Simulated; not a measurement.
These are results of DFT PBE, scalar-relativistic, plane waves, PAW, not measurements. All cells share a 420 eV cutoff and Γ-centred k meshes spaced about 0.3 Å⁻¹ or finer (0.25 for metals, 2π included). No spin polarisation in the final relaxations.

All energies are static (0 K, no zero-point motion). All come from trial cells, and lower structures may exist.

Task: These unrelaxed guesses for Hf6F are each relaxed within their symmetry. Order them by the energy at which they end, lowest first.
1.

```
Hf F
1.0
     3.15000    0.00000    0.00000
    -1.57500    2.72798    0.00000
     0.00000    0.00000   15.00000
Hf F
6 1
Direct
  0.66667 0.33333 0.91500
  0.33333 0.66667 0.08500
  0.66667 0.33333 0.25200
  0.33333 0.66667 0.41700
  0.33333 0.66667 0.74800
  0.66667 0.33333 0.58300
  0.00000 0.00000 0.00000
```

2.

```
Hf F
1.0
     5.45000    0.00000    0.00000
    -2.72500    4.71984    0.00000
     0.00000    0.00000    5.00000
Hf F
6 1
Direct
  0.34000 0.34000 0.75000
  0.66000 0.66000 0.25000
  0.34000 0.00000 0.25000
  0.00000 0.66000 0.75000
  0.00000 0.34000 0.25000
  0.66000 0.00000 0.75000
  0.00000 0.00000 0.00000
```

3.

```
Hf F
1.0
     5.45000    0.00000    0.00000
    -2.72500    4.71984    0.00000
     0.00000    0.00000   10.00000
Hf F
12 2
Direct
  0.66697 0.66693 0.62500
  0.99997 0.66693 0.87500
  0.99997 0.33303 0.62500
  0.33307 0.33303 0.87500
  0.66697 0.00003 0.87500
  0.33307 0.00003 0.62500
  0.33303 0.99997 0.12500
  0.00003 0.66697 0.37500
  0.66693 0.99997 0.37500
  0.00003 0.33307 0.12500
  0.33303 0.33307 0.37500
  0.66693 0.66697 0.12500
  0.66667 0.33333 0.75000
  0.33333 0.66667 0.25000
```

Result: 2 (ends in P-31m, 0 meV/atom), 3 (ends in P-31c, 13 meV/atom), 1 (ends in P-3m1, 82 meV/atom).

For metals, differences of a few meV/atom aren't resolved. Spin–orbit coupling, which can matter for Hf, is left out. A magnetic state wasn't ruled out in cells without spin, among them P-31m, P-3m1. With atoms moved at random, P-31m came back. Without a clear test, and held by symmetry: P-31c and P-3m1.

Some types were kept out of the candidates beforehand, so the set may lack a known form.

Run times: 6 of the runs behind this (PBE cell relaxation; inputs of 7 to 14 atoms) took 20 s to 3.6 min of wall time each (median 88 s), on one thread of Intel Xeon 6975P-C (Granite Rapids). Launch command: `dft run input.yaml --threads 1 --pin off --max-ram 2560MiB --backend cpu --events-out ev --progress --plain --runs-dir out`. The hosts were shared, and the program was a development build.
